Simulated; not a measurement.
## Ta₃F₂: from a trial structure to a relaxed crystal

Theory: DFT PBE, scalar-relativistic, plane waves, PAW. Cutoff 420 eV, Γ-centred k mesh, Gaussian smearing, no spin polarisation in the final step.

A relaxed cell is given with its space group left out.

```
CELL_PARAMETERS angstrom
5.58346 0.00000 0.00000
0.00000 5.58346 0.00000
0.00000 0.00000 5.58346
ATOMIC_POSITIONS crystal
Ta 0.00000 0.50000 0.50000
Ta 0.00000 0.50000 0.00000
Ta 0.50000 0.00000 0.50000
Ta 0.00000 0.00000 0.50000
Ta 0.50000 0.00000 0.00000
Ta 0.50000 0.50000 0.00000
F 0.25000 0.25000 0.25000
F 0.25000 0.75000 0.75000
F 0.75000 0.75000 0.25000
F 0.75000 0.25000 0.75000
```

Formation energies are uncorrected and refer to the elements' standard structures at the same level (F₂ as a molecule).

Q: What space group does it have?

A: Pn-3m (No. 224). Conventional cell: a = 5.583 Å. Around Ta lie 4 F at 2.42 Å and 4 Ta at 2.79 Å; F is coordinated by 6 Ta at 2.42 Å.

Q: How far does it lie from the elements in energy?

A: 0.48 eV/atom.

Q: Is it a metal?

A: Yes, bands cross the Fermi level on the 8×8×8 mesh.

The final run used a 8×8×8 mesh on its 10-atom cell and 0.10 eV smearing. The k mesh leaves about 4 meV/atom of noise in metals. Spin–orbit coupling is left out. The cell came from a trial start, so Ta₃F₂ may not exist in this structure.

Cost: 3 runs of about 1.2 core-minutes in all, on Intel Xeon 6975P-C (Granite Rapids) (shared hosts).